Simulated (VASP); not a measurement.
# Si, phonons at the zone centre: which settings are enough?

Si, Fd-3m (no. 227), 2 atoms in the cell. PBE, zone-centre phonons; PAW potentials Si (PBE set). VASP 6.6.1.

Wanted: optical modes within 2 cm⁻¹.

Geometry: relaxed with this functional.

POSCAR:
```
Si
1.0
    0.0000000000      2.7342289917      2.7342289917
    2.7342289917      0.0000000000      2.7342289917
    2.7342289917      2.7342289917      0.0000000000
Si
2
Direct
    0.5000000000      0.5000000000      0.5000000000
    0.7500000000      0.7500000000      0.7500000000
```

The series start from Plane-wave cutoff (eV): 320; k mesh: 6x6x6; Precision mode: Accurate; Projectors in real space: False; Electronic algorithm: Normal. Each series keeps the choices made before it, and each single choice may use up half of a tolerance.

## Plane-wave cutoff (eV)

| Plane-wave cutoff (eV) | Optical modes, largest deviation (cm⁻¹) | SCF iterations | Time (s) |
|---|---|---|---|
| 200 | 0.2 | 25 | 3.1 |
| 240 | 0.6 | 25 | 3.7 |
| 320 | 0.4 | 25 | 4.2 |
| 370 | 0.0 | 25 | 4.3 |
| 440 (reference) | 0.0 | 25 | 8.1 |

Chosen: 200, the loosest value from which every tighter one stays within half of the tolerance.

## k mesh

| k mesh | Optical modes, largest deviation (cm⁻¹) | SCF iterations | Time (s) |
|---|---|---|---|
| 4x4x4 | 8.7 | 25 | 2.3 |
| 6x6x6 | 1.3 | 25 | 3.1 |
| 8x8x8 (reference) | 0.0 | 25 | 4.5 |

Chosen: 8x8x8; the next looser run is off by more than half of the tolerance, so convergence isn't shown beyond this value.

## Precision mode

| Precision mode | Optical modes, largest deviation (cm⁻¹) | SCF iterations | Time (s) |
|---|---|---|---|
| Accurate | 0.0 | 25 | 4.5 |
| Normal | 0.2 | 25 | 2.7 |
| Single | 0.7 | 25 | 4.1 |

Chosen: Accurate; Normal would be accurate enough too and is faster here.

## Projectors in real space

| Projectors in real space | Optical modes, largest deviation (cm⁻¹) | SCF iterations | Time (s) |
|---|---|---|---|
| False | 0.0 | 25 | 4.5 |
| Auto | 0.5 | 25 | 7.4 |

Chosen: False; no other choice that stays within half of the tolerance saves 30 % of the time.

## Electronic algorithm

| Electronic algorithm | Optical modes, largest deviation (cm⁻¹) | SCF iterations | Time (s) |
|---|---|---|---|
| Normal | 0.0 | 25 | 4.5 |
| Fast | 0.1 | 28 | 4.6 |
| All | 0.0 | 28 | 5.4 |

Chosen: Normal.

## All choices together

| Input | Optical modes, largest deviation (cm⁻¹) | Time (s) |
|---|---|---|
| program defaults, k mesh 4x4x4 (naive) | 7.4 | 1.5 |
| chosen settings | 0.2 | 4.5 |
| reference settings throughout | 0.0 | 13 |

The chosen settings stay within the tolerance of the reference run, but the reference itself isn't shown to be converged in: k mesh.

Values of the reference run: Optical modes: 502.8, 502.8, 502.8 cm⁻¹.

## The input

INCAR:
```
  ALGO = Normal
  EDIFF = 1E-7
  ENCUT = 200
  GGA = PE
  IBRION = 6
  ISIF = 2
  ISMEAR = 0
  KPAR = 2
  LASPH = T
  LCHARG = F
  LREAL = F
  LWAVE = F
  NELM = 120
  NFREE = 2
  NSW = 1
  POTIM = 0.015
  PREC = Accurate
  SIGMA = 0.02
```

KPOINTS:
```
Automatic mesh
0
Gamma
  8 8 8
  0 0 0
```

Commands:
```
cat potpaw_PBE.64/Si/POTCAR > POTCAR
mpirun -np 2 vasp_std > vasp.out
```

Limits: the cell was relaxed beforehand at a higher cutoff and on a dense mesh; whether these settings would do for relaxing it wasn't tried.

The chosen input took VASP 6.6.1 4.5 s on 2 cores (Intel Xeon Platinum 8488C (Sapphire Rapids)), a shared host.

## An input that fails: cutoff far too low

It runs to its end, but against the unchanged starting input it is off by 6.2 cm⁻¹ in the optical modes.

Changes against the starting input:
```
- ENCUT = 320
+ ENCUT = 130
```
